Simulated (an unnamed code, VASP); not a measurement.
## ZrS2 in VASP and in the unnamed code

INCAR

```
SYSTEM = ZrS2
PREC = Accurate ; ENCUT = 520
EDIFF = 1E-7 ; ISMEAR = 0
SIGMA = 0.05 ; LREAL = .FALSE.
LASPH = .TRUE. ; NELM = 100
ALGO = Fast ; ISIF = 2
LWAVE = .FALSE. ; LCHARG = .FALSE.
LDIPOL = .TRUE. ; IDIPOL = 3
DIPOL = 0.5 0.5 0.396 ; GGA = PE
IVDW = 12 ; NBANDS = 33
```

File KPOINTS:

```
Automatic mesh
0
G
  9 9 1
  0 0 0
```

File POSCAR:

```
ZrS2
1.0
    3.6492441831      0.0000000000      0.0000000000
   -1.8246220916      3.1603381672      0.0000000000
    0.0000000000      0.0000000000     23.3346168787
Zr S
2 4
Direct
    0.0000000000      0.0000000000      0.2553568482
    0.0000000000      0.5000000000      0.5363688945
    0.3333333333      0.6666666667      0.3178671618
    0.6666666667      0.3333333333      0.1928465345
    0.3333333333      1.1666666667      0.5988792081
    0.6666666667      0.8333333333      0.4738585809
```

Input for the unnamed code:

```yaml
crystal:
  lattice:
    - [3.6492441831, 0.0, 0.0]
    - [-1.8246220916, 3.1603381672, 0.0]
    - [0.0, 0.0, 23.3346168787]
  atoms:
    - { symbol: Zr, position: [0.0, 0.0, 0.2553568482] }
    - { symbol: S, position: [0.3333333333, 0.6666666667, 0.3178671618] }
    - { symbol: S, position: [0.6666666667, 0.3333333333, 0.1928465345] }
    - { symbol: Zr, position: [0.0, 0.5, 0.5363688945] }
    - { symbol: S, position: [0.3333333333, 1.1666666667, 0.5988792081] }
    - { symbol: S, position: [0.6666666667, 0.8333333333, 0.4738585809] }
basis:
  ecutwfc: 420
kpoints:
  mp_grid: { grid: [9, 9, 1] }
hamiltonian:
  xc: pbe
  pseudopotentials: { kind: paw, paw: { folder: soft_1 } }
  dispersion: d3bj
scf:
  occupations: { method: gaussian, width: 0.05 }
output:
  forces: true
  eigenvalues: true
efield:
  axis: 3
  dipole_correction: true
  ramp_width: 0.04
```

Alike in both runs: task single point; functional PBE; dispersion D3(BJ); k mesh 9 × 9 × 1; occupations gaussian, width 0.05 eV; no spin polarisation.

|  | VASP | unnamed code |
| --- | --- | --- |
| version | VASP 6.6.1 | unnamed code |
| potentials or method | VASP PAW PBE potentials, release 64 (Zr_sv, S) | scalar-relativistic, plane waves, PAW |
| plane-wave cutoff (eV) | 520 | 420 |
| valence electrons in the cell | 48 | 48 |

|  | VASP | unnamed code | unnamed code less VASP |
| --- | --- | --- | --- |
| gap on the k mesh at the Fermi level (eV) | 1.04 | 1.05 | +0.002 |
| least direct gap on the mesh (eV) | 1.68 | 1.67 | -0.005 |
| rms of the force components (eV/Å) | 0.022 | 0.021 | -0.0010 |

The functional is the same, so the differences come from potentials, cutoffs and numerics.

How long it took:

- unnamed code: 24 s of wall time on 1 thread of an Arm Neoverse V1, started by `dft run input.yaml --threads 1 --pin off --max-ram 3072MiB --backend cpu --events-out ev --progress --plain --runs-dir out`.

Each time is that of a single run on a host shared with other jobs, which can slow it. A run may also have computed things that aren't shown. The unnamed code was a development build. These times show the scale of the cost.
